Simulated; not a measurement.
Theory: DFT PBE, scalar-relativistic, plane waves, PAW. Cutoff 420 eV, Γ-centred meshes of about 0.25 Å⁻¹ or finer for metals and 0.3 Å⁻¹ for insulators (2π included), Gaussian smearing. Collinear spin where magnetic atoms keep a moment.

Temperature and zero-point effects are left out.

Two relaxed structures of InFe₂H₃:

1. (ferromagnetic moments up to 2.1 μB)

```yaml
crystal:
  lattice:
    - [4.88403, 0.00000, 0.00000]
    - [-2.44201, 4.22969, 0.00000]
    - [0.00000, 0.00000, 2.60937]
  atoms:
    - { symbol: In, position: [0.00000, 0.00000, 0.50000] }
    - { symbol: Fe, position: [0.33333, 0.66667, 0.00000] }
    - { symbol: Fe, position: [0.66667, 0.33333, 0.00000] }
    - { symbol: H, position: [0.50000, 0.00000, 0.50000] }
    - { symbol: H, position: [0.00000, 0.50000, 0.50000] }
    - { symbol: H, position: [0.50000, 0.50000, 0.50000] }
```

2. (ferromagnetic moments up to 2.0 μB)

```yaml
crystal:
  lattice:
    - [2.84606, 0.00000, 0.00000]
    - [-1.42303, 2.46476, 0.00000]
    - [0.00000, 0.00000, 8.01823]
  atoms:
    - { symbol: In, position: [0.00000, 0.00000, 0.00000] }
    - { symbol: Fe, position: [0.33333, 0.66667, 0.37162] }
    - { symbol: Fe, position: [0.66667, 0.33333, 0.62838] }
    - { symbol: H, position: [0.33333, 0.66667, 0.71229] }
    - { symbol: H, position: [0.66667, 0.33333, 0.28771] }
    - { symbol: H, position: [0.00000, 0.00000, 0.50000] }
```

Question: Which would you expect to be lower, and how large is the difference?

Answer: Cell 2 is lower, by 147 meV/atom. Cell 1 has space group P6/mmm (No. 191), 9.0 Å³/atom and no gap on its mesh; cell 2 has space group P-3m1 (No. 164), 9.4 Å³/atom and no gap. Counting H atoms around Fe and In (those within 1.25 times the shortest such distance or 1.15 times the sum of covalent radii; a plus sign parts nearer from farther groups; the shortest distance is added where it is long for a bond), cell 1 has In 6, Fe 6 and cell 2 has In 6 from 2.8 Å, Fe 3+3. The lower one is the more open, so pressure narrows the difference. Even the lower one lies +0.21 eV/atom against the reference forms of the elements (uncorrected), so neither is stable at this level. In cell 1, In is surrounded by 6 H at 2.44 Å and 2 In at 2.61 Å; Fe is surrounded by 6 H at 1.92 Å; H has 4 Fe at 1.92 Å, 2 In at 2.44 Å and 4 H at 2.44 Å. In cell 2, around In lie 6 H at 2.83 Å and 6 In at 2.85 Å; Fe has 3 H at 1.78 Å and 3 H at 1.94 Å; H on a site of symmetry 3m has 3 Fe at 1.78 Å, 3 H at 2.37 Å, 1 Fe at 2.73 Å, 3 In at 2.83 Å and 6 H at 2.85 Å; 1 more site not described. Both come from trial cells of a structure search.

With hydrogen, zero-point motion can shift such differences by 10 meV/atom or more. The magnetic state reached may not be the lowest. Cell 2 has imaginary phonons (to 89i cm⁻¹), so it is a saddle point at this level. Other cells relaxed within their symmetry can be saddle points. Some candidate types were left out of the draw beforehand, so a known form may be missing.

Wall times, where recorded: PBE cell relaxation (2 runs, 6 atoms), 61 s to 2.2 min each on one thread; PBE phonon run, 14 min on 3 threads. They ran on Arm Neoverse V1. Launch command of the longest: `dft run input.yaml --threads 3 --pin off --max-ram 7680MiB --backend cpu --events-out ev --progress --plain --runs-dir out`. This isn't a like-for-like benchmark. The hosts were shared, so the times are rough. The program was a development build.
